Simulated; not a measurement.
# Structure search for Si3Ge2C5

These are results of DFT PBE, scalar-relativistic, plane waves, PAW, not measurements. Settings: cutoff 420 eV, Γ-centred meshes spaced at most about 0.3 Å⁻¹ (2π included), Gaussian smearing. No spin polarisation.

Energies over the elements count from the elements' standard structures at the same level, with no fitted energy shifts.

Temperature and zero-point effects are left out. The comparison covers the computed candidates alone. Kohn–Sham gaps at this level usually fall short of measured ones. The reference form of C is held partly by dispersion forces, which this level lacks.

Invented guesses were relaxed alike, and ends that match in structure were merged. ΔE counts from the first row. Coordination counts C atoms around Ge and Si (those within 1.25 times the shortest such distance or 1.15 times the sum of covalent radii, 1.27 where that leaves under three). The ends were matched against large subsets of the Crystallography Open Database and the Materials Project, so a missing match doesn't prove that a structure is unreported.

```
#                    reached from  type and space group  atoms  Å³/atom  coordination  ΔE (meV/atom)  gap on mesh (eV)  in databases
1  Si/Ge ordered on a cell of SiC        P3m1 (No. 156)     10     11.2    Si 4, Ge 4              0              1.59      no match
2  Si/Ge ordered on a cell of SiC        P3m1 (No. 156)     10     11.2    Si 4, Ge 4              2              1.70      no match
3  Si/Ge ordered on a cell of SiC        P3m1 (No. 156)     10     11.2    Si 4, Ge 4              3              1.84      no match
```

The first two are tied within the noise. The first: Space group P3m1 (No. 156), trigonal, a = 3.158 Å, c = 12.936 Å. Si on its first site is surrounded by 4 C at 1.88–1.92 Å; around Si on its second site lie 4 C at 1.90–1.92 Å; Si on its third site has 4 C at 1.90–1.92 Å; Ge on its first site has 4 C at 1.95–2.01 Å; around C on its first site lie 1 Si at 1.90 Å and 3 Ge at 1.95 Å; 5 more sites not described. Its energy over the elements is +0.072 eV/atom. The separate elements lie lower, so it is unstable against them. An observed structure of this formula, if there is one, may be missing.

```
Si Ge C
1.0
     3.15791    0.00000    0.00000
    -1.57895    2.73483    0.00000
     0.00000    0.00000   12.93621
Si Ge C
3 2 5
Direct
  0.00000 0.00000 0.39775
  0.00000 0.00000 0.80019
  0.66667 0.33333 0.20314
  0.33333 0.66667 0.00122
  0.33333 0.66667 0.59792
  0.00000 0.00000 0.94668
  0.66667 0.33333 0.35022
  0.33333 0.66667 0.15628
  0.00000 0.00000 0.54340
  0.33333 0.66667 0.75321
```

The second: Space group P3m1 (No. 156), trigonal, a = 3.159 Å, c = 12.929 Å. Si on its first site has 4 C at 1.91–1.92 Å; around Si on its second site lie 4 C at 1.90–1.92 Å; around Ge on its first site lie 4 C at 1.95–1.99 Å; C on its first site has 4 Si at 1.91–1.92 Å; 6 more sites not described. Counting C atoms around Ge and Si, the first and the second both have Si 4, Ge 4. Cells relaxed within their symmetry can be saddle points.

```cif
data_structure
_symmetry_space_group_name_H-M 'P3m1'
_symmetry_Int_Tables_number 156
_cell_length_a 3.1590
_cell_length_b 3.1590
_cell_length_c 12.9292
_cell_angle_alpha 90.000
_cell_angle_beta 90.000
_cell_angle_gamma 120.000
_cell_volume 111.74
loop_
_atom_site_label
_atom_site_type_symbol
_atom_site_symmetry_multiplicity
_atom_site_Wyckoff_symbol
_atom_site_fract_x
_atom_site_fract_y
_atom_site_fract_z
_atom_site_occupancy
Si1 Si 1 a 0.00000 0.00000 0.80562 1
Si2 Si 1 b 0.33333 0.66667 0.00081 1
Si3 Si 1 c 0.66667 0.33333 0.19543 1
Ge1 Ge 1 a 0.00000 0.00000 0.39534 1
Ge2 Ge 1 b 0.33333 0.66667 0.60285 1
C1 C 1 a 0.00000 0.00000 0.95322 1
C2 C 1 c 0.66667 0.33333 0.34130 1
C3 C 1 b 0.33333 0.66667 0.14792 1
C4 C 1 a 0.00000 0.00000 0.54907 1
C5 C 1 b 0.33333 0.66667 0.75843 1
```
